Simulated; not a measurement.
## Understanding TlI (CsCl-type structure) from first principles

**The experiment.** The Crystallography Open Database holds a cell as deposited of cubic TlI (space group Pm-3m), temperature not stated (1963): a = 4.198 Å, 36.99 Å³/atom.

Method: r²SCAN, scalar-relativistic; no spin polarisation; PAW, 500 eV, Γ-centred 6×6×6 mesh, 0.05 eV Gaussian smearing. The datasets are the program's generated set soft_2.

The start was a prototype's sites filled with these elements; the Crystallography Open Database holds the compound in this structure.

The relaxed structure (symmetry read at 0.01 Å). The structure is cubic, space group Pm-3m (No. 221). The conventional cell has a = 4.245 Å, b = 4.245 Å, c = 4.245 Å, α = 90.00°, β = 90.00°, γ = 90.00°. Tl (site symmetry m-3m) has 8 I at 3.68 Å as nearest neighbours. I (site symmetry m-3m) is surrounded by 8 Tl at 3.68 Å. (Neighbours are counted to 15 % beyond the shortest distance.)

Task: What kind of gap is it?

Result: It is indirect: 2.07 eV, against 2.48 eV for the smallest direct gap. Within 0.6 eV of the edges the projected states are 88 % I 5p at the top of the valence band and 95 % Tl 6p at the bottom of the conduction band. Crossing the gap moves an electron from the anion's filled p shell to the metal's empty orbitals, as in polar semiconductors.

Task: What fixes the bond lengths?

Result: Shannon's ionic radii give a check on the bond lengths: Tl⁺ with 8 neighbours 1.59 Å + I⁻ 2.20 Å (six-fold value) = 3.79 Å against a computed mean of 3.68 Å. The largest miss is -3 %; bonds shorter than the sum are usual where the bond is partly covalent, as with large, soft anions.

Task: How ionic is it?

Result: Bader charges against formal ones: Tl +0.62 (+1), I −0.62 (−1). The cations give up 62 % of the formal charge; Bader charges stay under formal ones because the anions' density reaches into the cations' basins, the more so the higher the formal charge and the softer the anion.

Task: How stiff is it, in energy terms?

Result: B0·V0 = 20.0 GPa × 38.26 Å³ = 4.78 eV/atom sets the scale: near the minimum ΔE ≈ ½ B0 V0 x², with x = V/V0 − 1, and a pressure of 0.20 GPa squeezes the volume by about 1 %. At the ends of the curve: x = −4.0 % predicts 3.9 meV/atom and the run gives 4.2; x = +7.0 % predicts 11.6 meV/atom and the run gives 10.1. Compression costs more and expansion less than the parabola says, since the crystal stiffens as it shrinks; B0′ measures that.

Task: Which Debye temperature follows from the elastic moduli?

Result: K = 20 GPa and G = 8.6 GPa (Hill). With a density of 7.192 g/cm³ (mean mass 165.6 u, 38.25 Å³/atom), K = 20.06 and G = 8.56 GPa from the unrounded constants, v_l = √((K + 4G/3)/ρ) = 2090 m/s and v_t = √(G/ρ) = 1090 m/s. The mean [(1/v_l³ + 2/v_t³)/3]^(−1/3) is 1220 m/s, and θ_D = (ħ/k_B)(6π²/V)^(1/3) v_m ≈ 108 K, with V the volume an atom.

All results together:

```
Volume                                                : 38.25 Å³/atom
Band gap                                              : 2.07 eV
Smallest direct gap                                   : 2.48 eV
Bader charges                                         : Tl 0.62; I -0.62 e
Formation energy from the elements (0 K, uncorrected) : -0.74 eV/atom
Bulk modulus (Birch–Murnaghan)                        : 20 GPa
Pressure derivative B0′                               : 5.1
Shear modulus (Hill)                                  : 8.6 GPa
Young's modulus                                       : 22 GPa
Poisson's ratio                                       : 0.31
Elastically stable                                    : yes
```

**Comparison.** The computed cell (4.245 Å, 38.25 Å³/atom) differs from the database's by +3.4 % in volume, about +1.1 % in length. The static lattice lacks zero-point motion and thermal expansion, roughly 1.6 to 4.1 % in volume at 300 K (room temperature assumed) by Grüneisen's rule, γ·3k_BT/(B0·V0) with γ of 1 to 2.5, so this level's own overestimate is larger than the figure, nearer 5 to 7 %. Spin–orbit coupling, left out, also moves the volume of such heavy elements' compounds.

Semilocal functionals underestimate band gaps, commonly by a third or more. Scalar-relativistic only: spin–orbit splittings of the heavy atoms' levels are missing.

Wall-clock times with 2 atoms in the input, where recorded: r2SCAN single point (6 runs), 2.9 to 14 s each; r2SCAN elastic-constant run, 26 s. They ran on 2 threads of Arm Neoverse V1. Launch command: `dft run input.yaml --threads 2 --pin off --max-ram 2662MiB --backend cpu --events-out ev --progress --plain --runs-dir out`. Each time covers all that its run computed. The hosts were shared, so the times are rough. The program was a development build.
